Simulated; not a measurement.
# C24O4 slab: levels of theory

Aim: for C24O4 slab, compare levels of theory; the runs are relaxing the atoms and single point.

Method: DFT PBE, scalar-relativistic, plane waves, PAW, and further levels as typed in the inputs.

**1. The structure to begin with**

Symmetry: Pmma, No. 51, orthorhombic system. The conventional cell has a = 2.522 Å, b = 2.522 Å, c = 24.449 Å, α = 90.00°, β = 90.00°, γ = 90.00°. C (site symmetry mm2) is surrounded by 2 O at 1.50 Å and 2 C at 1.54 Å. C (site symmetry mm2) has 4 C at 1.54 Å in its first shell of neighbours. Around O (site symmetry mm2) lie 2 C at 1.50 Å.

As a file:

```
C O
1.0
     2.52225    0.00000    0.00000
     0.00000    5.04450    0.00000
     0.00000    0.00000   24.44925
C O
24 4
Direct
  0.00000 0.00000 0.29940
  0.00000 0.50000 0.29940
  0.50000 0.00000 0.33587
  0.50000 0.50000 0.33587
  0.50000 0.25000 0.37234
  0.50000 0.75000 0.37234
  0.00000 0.25000 0.40882
  0.00000 0.75000 0.40882
  0.00000 0.00000 0.44529
  0.00000 0.50000 0.44529
  0.50000 0.00000 0.48176
  0.50000 0.50000 0.48176
  0.50000 0.25000 0.51824
  0.50000 0.75000 0.51824
  0.00000 0.25000 0.55471
  0.00000 0.75000 0.55471
  0.00000 0.00000 0.59118
  0.00000 0.50000 0.59118
  0.50000 0.00000 0.62766
  0.50000 0.50000 0.62766
  0.50000 0.25000 0.66413
  0.50000 0.75000 0.66413
  0.00000 0.25000 0.70060
  0.00000 0.75000 0.70060
  0.00000 0.50000 0.73414
  0.00000 0.00000 0.73414
  0.00000 0.25000 0.26586
  0.00000 0.75000 0.26586
```

**2. Relaxing the atoms: C24O4 slab, no spin**

input.yaml reads:

```yaml
crystal:
  lattice:
    - [2.52225, 0.0, 0.0]
    - [0.0, 5.0445, 0.0]
    - [0.0, 0.0, 24.44925]
  atoms:
    - { symbol: C, position: [0.0, 0.0, 0.2993957] }
    - { symbol: C, position: [0.0, 0.5, 0.2993957] }
    - { symbol: C, position: [0.5, 0.0, 0.3358692] }
    - { symbol: C, position: [0.5, 0.5, 0.3358692] }
    - { symbol: C, position: [0.5, 0.25, 0.3723427] }
    - { symbol: C, position: [0.5, 0.75, 0.3723427] }
    - { symbol: C, position: [0.0, 0.25, 0.4088162] }
    - { symbol: C, position: [0.0, 0.75, 0.4088162] }
    - { symbol: C, position: [0.0, 0.0, 0.4452897] }
    - { symbol: C, position: [0.0, 0.5, 0.4452897] }
    - { symbol: C, position: [0.5, 0.0, 0.4817632] }
    - { symbol: C, position: [0.5, 0.5, 0.4817632] }
    - { symbol: C, position: [0.5, 0.25, 0.5182368] }
    - { symbol: C, position: [0.5, 0.75, 0.5182368] }
    - { symbol: C, position: [0.0, 0.25, 0.5547103] }
    - { symbol: C, position: [0.0, 0.75, 0.5547103] }
    - { symbol: C, position: [0.0, 0.0, 0.5911838] }
    - { symbol: C, position: [0.0, 0.5, 0.5911838] }
    - { symbol: C, position: [0.5, 0.0, 0.6276573] }
    - { symbol: C, position: [0.5, 0.5, 0.6276573] }
    - { symbol: C, position: [0.5, 0.25, 0.6641308] }
    - { symbol: C, position: [0.5, 0.75, 0.6641308] }
    - { symbol: C, position: [0.0, 0.25, 0.7006043] }
    - { symbol: C, position: [0.0, 0.75, 0.7006043] }
    - { symbol: O, position: [0.0, 0.5, 0.7341432] }
    - { symbol: O, position: [0.0, 1.0, 0.7341432] }
    - { symbol: O, position: [0.0, 0.25, 0.2658568] }
    - { symbol: O, position: [0.0, 0.75, 0.2658568] }
scf:
  occupations: { method: fixed }
output:
  forces: true
  write_density: true
  write_potential: true
  elf: true
  volumetric_format: npy
hamiltonian:
  xc: pbe
kpoints:
  mp_grid: { grid: [8, 4, 1] }
relax:
  f_tol: 0.01
  max_steps: 100
```

Launch:

```
$ dft run input.yaml --threads 12 --pin off --max-ram 24576MiB --backend cpu --events-out ev --progress --plain --runs-dir out
```

The program printed, cut to the lines that bear on the results:

```text
Warning: RAYON_NUM_THREADS=12 ignored (pool sized by the plan → 12); use --threads N
[...]
Pseudopotentials: kind: paw
Pseudopotential: C, paw, valence charge 4, recommended cutoff 420 eV (normal), C.paw
Pseudopotential: O, paw, valence charge 6, recommended cutoff 420 eV (normal), O.paw
Functional definition: PBE
[...]
Crystal: 28 atoms, lattice volume = 311.080 Å³
Basis set: ecut = 420 eV, 6081 PW (Γ), exchange–correlation on 36×72×360 points (8 copies of the dense FFT grid, shifted against one another)
Bands: 88, of which v1, the nominal top of the filled ones, is band 60 counted from 1 (59 counted from 0)
Symmetry: 16 space group operations
Space group: Pmma (ITA 51), of the structure as read, at distance tolerance 6.8e-5 Å
k-points: 15 of 32
[...]
SCF iter   1: F=—  HF=-8281.557165 eV  |F-HF|=—  |Δ(HF+E_count)|=         —  Δρ=8.14e-3  dr2=9.63e-1  ethr=1.77e-3  ⟨swp⟩=5.3  Hψ=5516  notcnv=0  defer=380
[...]
relax step   1: F+E_penalty+E_count = -8281.38322943 eV  Δ(F+E_penalty+E_count) = +0.000e0 eV  max|allowed force component| = 5.056e-1 eV/Å  Δτ_max = 0.0000 Å  (7 SCF iters, dr2 threshold 2.50e-6 eV, accepted)
[...]
relax step   3: F+E_penalty+E_count = -8281.40123524 eV  Δ(F+E_penalty+E_count) = -1.612e-3 eV  max|allowed force component| = 1.462e-2 eV/Å  Δτ_max = 0.0035 Å  (5 SCF iters, dr2 threshold 2.11e-6 eV, accepted)
[...]
relax step   4: F+E_penalty+E_count = -8281.40125976 eV  Δ(F+E_penalty+E_count) = -2.451e-5 eV  max|allowed force component| = 1.672e-3 eV/Å  Δτ_max = 0.0006 Å  (4 SCF iters, accepted)
NSCF: frozen V_eff on 15 k-points
[...]
WARN: The output density's exchange-correlation potential varies sharply where the density is thin. Do not read a vacuum level from v_tot or v_xc, or from such a field of the output density. On a cell that repeats whose density bears no net charge and no dipole along the vacuum's axis use [...]
    - { symbol: C, position: [-5.454115357283705e-36, 0.75, 0.40868146254359955] }
    - { symbol: C, position: [-5.454115357283705e-36, 3.408822098302316e-37, 0.44520643235065566] }
    - { symbol: C, position: [-5.454115357283705e-36, 0.49999999999999994, 0.44520643235065566] }
    - { symbol: C, position: [0.49999999999999994, 3.408822098302316e-37, 0.4817357594219902] }
    - { symbol: C, position: [0.49999999999999994, 0.49999999999999994, 0.4817357594219902] }
    - { symbol: C, position: [0.49999999999999994, 0.24999999999999997, 0.5182642405780098] }
    - { symbol: C, position: [0.49999999999999994, 0.75, 0.5182642405780098] }
    - { symbol: C, position: [-5.454115357283705e-36, 0.24999999999999997, 0.5547935676493443] }
    - { symbol: C, position: [-5.454115357283705e-36, 0.75, 0.5547935676493443] }
    - { symbol: C, position: [-5.454115357283705e-36, 3.408822098302316e-37, 0.5913185374564004] }
    - { symbol: C, position: [-5.454115357283705e-36, 0.49999999999999994, 0.5913185374564004] }
    - { symbol: C, position: [0.49999999999999994, 3.408822098302316e-37, 0.6278536295006636] }
    - { symbol: C, position: [0.49999999999999994, 0.49999999999999994, 0.6278536295006636] }
    - { symbol: C, position: [0.49999999999999994, 0.24999999999999997, 0.6644906589025353] }
    - { symbol: C, position: [0.49999999999999994, 0.75, 0.6644906589025353] }
    - { symbol: C, position: [-2.3452696036319935e-34, 0.24999999999999997, 0.700307459853413] }
    - { symbol: C, position: [-1.5816934536122747e-34, 0.75, 0.700307459853413] }
    - { symbol: O, position: [2.999763446506038e-34, 0.49999999999999994, 0.7336730400261343] }
    - { symbol: O, position: [2.236187296486319e-34, 0.9999999999999999, 0.7336730400261343] }
    - { symbol: O, position: [3.272469214370223e-35, 0.24999999999999997, 0.2663269599738655] }
    - { symbol: O, position: [-1.963481528622134e-34, 0.75, 0.2663269599738655] }
```

It took 18 s on 12 threads of Arm Neoverse V1, shared host; peak memory 2.1 GiB.

The steps of the relaxation:

```csv
step,E - E(step 1) (eV/cell),largest force component (eV/Å)
1,0.0000,0.5056
2,-0.0164,0.1839
3,-0.0180,0.0146
4,-0.0180,0.0017
```

Step 1 is the start.

Density in a lattice plane of the grid's cell (edges 5.04 and 24.45 Å, at 0.000 of the third edge), which holds C and O.

Ten even steps from '0' (0.00 e/Å³) to '9' (4.77 e/Å³):
```
000000
000000
000000
000000
900900
122122
000000
311311
033033
000000
311311
022022
000000
311311
044044
000000
000000
000000
000000
000000
```
Columns run along the first of these edges and rows up along the second, over one cell in 6 and 20 even steps from the bottom left corner. Atoms in the plane (fractional): C at (0.00, 0.30), C at (0.50, 0.30), C at (0.25, 0.41), C at (0.75, 0.41), C at (0.00, 0.45), C at (0.50, 0.45), C at (0.25, 0.55), C at (0.75, 0.55), C at (0.00, 0.59), C at (0.50, 0.59), C at (0.25, 0.70), C at (0.75, 0.70), O at (0.50, 0.73), O at (0.00, 0.73), O at (0.25, 0.27), O at (0.75, 0.27).

ELF in the same plane.

Ten even steps from ' ' (0.00) to '@' (0.83):
```
            
            
            
::    ::    
@@====@@====
++====++====
            
..++++..++++
==++++==++++
            
  ####  ####
::++++::++++
..    ..    
  ****  ****
  @@@@  @@@@
  ....  ....
            
            
            
            
```
Columns run along the first of these edges and rows up along the second, over one cell in 6 and 20 even steps from the bottom left corner. Atoms in the plane (fractional): C at (0.00, 0.30), C at (0.50, 0.30), C at (0.25, 0.41), C at (0.75, 0.41), C at (0.00, 0.45), C at (0.50, 0.45), C at (0.25, 0.55), C at (0.75, 0.55), C at (0.00, 0.59), C at (0.50, 0.59), C at (0.25, 0.70), C at (0.75, 0.70), O at (0.50, 0.73), O at (0.00, 0.73), O at (0.25, 0.27), O at (0.75, 0.27).

Both are smooth fields of the valence electrons: close to the nuclei they are not physical.

The highest ELF values outside the cores: 0.96 on the C–C line, 0.7 Å from C; 0.91 beside O, off the lines to its neighbours, 0.5 Å from O; 0.85 on the C–O line, 0.7 Å from C.

**3. Relaxing the atoms: r2SCAN**

It takes the final geometry of step 2.

input.yaml reads:

```yaml
crystal:
  lattice:
    - [2.52225, 0.0, 0.0]
    - [0.0, 5.0445, 0.0]
    - [0.0, 0.0, 24.44925]
  atoms:
    - { symbol: C, position: [0.0, 0.0, 0.2996925401] }
    - { symbol: C, position: [0.0, 0.5, 0.2996925401] }
    - { symbol: C, position: [0.5, 0.0, 0.3355093411] }
    - { symbol: C, position: [0.5, 0.5, 0.3355093411] }
    - { symbol: C, position: [0.5, 0.25, 0.3721463705] }
    - { symbol: C, position: [0.5, 0.75, 0.3721463705] }
    - { symbol: C, position: [0.0, 0.25, 0.4086814625] }
    - { symbol: C, position: [0.0, 0.75, 0.4086814625] }
    - { symbol: C, position: [0.0, 0.0, 0.4452064324] }
    - { symbol: C, position: [0.0, 0.5, 0.4452064324] }
    - { symbol: C, position: [0.5, 0.0, 0.4817357594] }
    - { symbol: C, position: [0.5, 0.5, 0.4817357594] }
    - { symbol: C, position: [0.5, 0.25, 0.5182642406] }
    - { symbol: C, position: [0.5, 0.75, 0.5182642406] }
    - { symbol: C, position: [0.0, 0.25, 0.5547935676] }
    - { symbol: C, position: [0.0, 0.75, 0.5547935676] }
    - { symbol: C, position: [0.0, 0.0, 0.5913185375] }
    - { symbol: C, position: [0.0, 0.5, 0.5913185375] }
    - { symbol: C, position: [0.5, 0.0, 0.6278536295] }
    - { symbol: C, position: [0.5, 0.5, 0.6278536295] }
    - { symbol: C, position: [0.5, 0.25, 0.6644906589] }
    - { symbol: C, position: [0.5, 0.75, 0.6644906589] }
    - { symbol: C, position: [0.0, 0.25, 0.7003074599] }
    - { symbol: C, position: [0.0, 0.75, 0.7003074599] }
    - { symbol: O, position: [0.0, 0.5, 0.73367304] }
    - { symbol: O, position: [0.0, 1.0, 0.73367304] }
    - { symbol: O, position: [0.0, 0.25, 0.26632696] }
    - { symbol: O, position: [0.0, 0.75, 0.26632696] }
scf:
  occupations: { method: fixed }
output:
  forces: true
hamiltonian:
  xc: r2scan
kpoints:
  mp_grid: { grid: [8, 4, 1] }
relax:
  f_tol: 0.01
  max_steps: 60
```

Launch:

```
$ dft run input.yaml --threads 12 --pin off --max-ram 24576MiB --backend cpu --events-out ev --progress --plain --runs-dir out
```

The program printed, cut to the lines that bear on the results:

```text
Warning: RAYON_NUM_THREADS=12 ignored (pool sized by the plan → 12); use --threads N
[...]
Pseudopotentials: kind: paw
Pseudopotential: C, paw, valence charge 4, recommended cutoff 500 eV (meta_gga), C.paw
Pseudopotential: O, paw, valence charge 6, recommended cutoff 500 eV (meta_gga), O.paw
Functional definition: r2SCAN
[...]
Crystal: 28 atoms, lattice volume = 311.080 Å³
Basis set: ecut = 500 eV, 7907 PW (Γ), exchange–correlation on 80×160×720 points (64 copies of the dense FFT grid, shifted against one another)
Bands: 88, of which v1, the nominal top of the filled ones, is band 60 counted from 1 (59 counted from 0)
Symmetry: 16 space group operations
Space group: Pmma (ITA 51), of the structure as read, at distance tolerance 6.8e-5 Å
k-points: 15 of 32
[...]
    - { symbol: C, position: [0.0, 0.24999999999999997, 0.554582535527235] }
    - { symbol: C, position: [0.0, 0.75, 0.554582535527235] }
    - { symbol: C, position: [0.0, 2.1305138114389474e-38, 0.5909658676603865] }
    - { symbol: C, position: [0.0, 0.49999999999999994, 0.5909658676603865] }
    - { symbol: C, position: [0.49999999999999994, -1.2783082868633684e-37, 0.6273638240225816] }
    - { symbol: C, position: [0.49999999999999994, 0.49999999999999994, 0.6273638240225816] }
    - { symbol: C, position: [0.49999999999999994, 0.24999999999999997, 0.6638469248869866] }
    - { symbol: C, position: [0.49999999999999994, 0.75, 0.6638469248869866] }
    - { symbol: C, position: [0.0, 0.24999999999999997, 0.69944421917761] }
    - { symbol: C, position: [0.0, 0.75, 0.69944421917761] }
    - { symbol: O, position: [0.0, 0.49999999999999994, 0.7324535352719997] }
    - { symbol: O, position: [0.0, 0.9999999999999999, 0.7324535352719997] }
    - { symbol: O, position: [0.0, 0.24999999999999997, 0.26754646472800014] }
    - { symbol: O, position: [0.0, 0.75, 0.26754646472800014] }
```

Wall time 23 s (12 threads of Arm Neoverse V1, shared host); peak memory 3.1 GiB.

Step by step:

```
step  E - E(step 1) (eV/cell)  largest force component (eV/Å)
   1                   0.0000                          0.2751
   2                  -0.0125                          0.0825
   3                  -0.0130                          0.0118
   4                  -0.0130                          0.0025
```

Step 1 is the start.

**4. Single point: HSE06, mesh 4×2×1**

It takes the final geometry of step 2.

input.yaml, as its differences from that of step 3:

```diff
@@ -39,7 +39,4 @@
 hamiltonian:
-  xc: r2scan
+  xc: hse06
 kpoints:
-  mp_grid: { grid: [8, 4, 1] }
-relax:
-  f_tol: 0.01
-  max_steps: 60
+  mp_grid: { grid: [4, 2, 1] }
```

Launch:

```
$ dft run input.yaml --threads 12 --pin off --max-ram 24576MiB --backend cpu --events-out ev --progress --plain --runs-dir out
```

The program printed, cut to the lines that bear on the results:

```text
Warning: RAYON_NUM_THREADS=12 ignored (pool sized by the plan → 12); use --threads N
[...]
Pseudopotentials: kind: paw
Pseudopotential: C, paw, valence charge 4, recommended cutoff 420 eV (normal), C.paw
Pseudopotential: O, paw, valence charge 6, recommended cutoff 420 eV (normal), O.paw
Functional definition: HSE06
[...]
davidson cushion auto → on  (no smearing: the cushion is to keep the highest requested band from converging to the state above it; pin scf.eigensolver.cushion to override)
Crystal: 28 atoms, lattice volume = 311.080 Å³
Basis set: ecut = 420 eV, 6081 PW (Γ), exchange–correlation on 36×72×360 points (8 copies of the dense FFT grid, shifted against one another)
Bands: 88, of which v1, the nominal top of the filled ones, is band 60 counted from 1 (59 counted from 0)
Symmetry: 16 space group operations
Space group: Pmma (ITA 51), of the structure as read, at distance tolerance 6.8e-5 Å
[...]
Stability not checked: this state was not tested for a lower state beside it, because the functional holds exact exchange (a hybrid, or Hartree-Fock), whose exchange loop this test does not read (fock_operator; see scf.lower_state_search)
Free energy (F): -8281.175726 eV
Frozen-core exchange: fock
[...]
E sigma→0 (E₀):  -8281.175726 eV
Fermi energy:    2.681735 eV
[...]
--- Forces (eV/Å), atoms counted from 1 ---
  atom   1  C      0.00000000     0.00000000    -0.27986721
  atom   2  C      0.00000000     0.00000000    -0.27986721
  atom   3  C      0.00000000     0.00000000    -0.03140056
  atom   4  C      0.00000000     0.00000000    -0.03140056
  atom   5  C      0.00000000    -0.00000000    -0.03061344
  atom   6  C     -0.00000000    -0.00000000    -0.03061344
  atom   7  C      0.00000000     0.00000000    -0.00545271
  atom   8  C      0.00000000     0.00000000    -0.00545271
[...]
--- Band table (eV; the first three rows and the last of 6) ---
[...]
  guard bands above this table: 26 of the run's 88 bands. The solve was not asked for them (output.publish_guard_bands: true or output.eigenvalues: true publishes all)
```

Run time: 27 s. Hardware: 12 threads of Arm Neoverse V1, shared host; peak memory 3.7 GiB.

**5. Summary of results**

```
step   level  k mesh  energy (eV)  gap on the mesh (eV)  time
   2     PBE   8×4×1    -8281.401                  1.76  18 s
   3  r2SCAN   8×4×1    -8303.458                   n/a  23 s
   4   HSE06   4×2×1    -8281.176                  3.38  27 s
```

Totals of different systems or levels have different zeros; only balanced differences at one level mean anything.

**Reading.** Spin polarisation is off in the runs that give these values; a magnetic solution could lie lower.
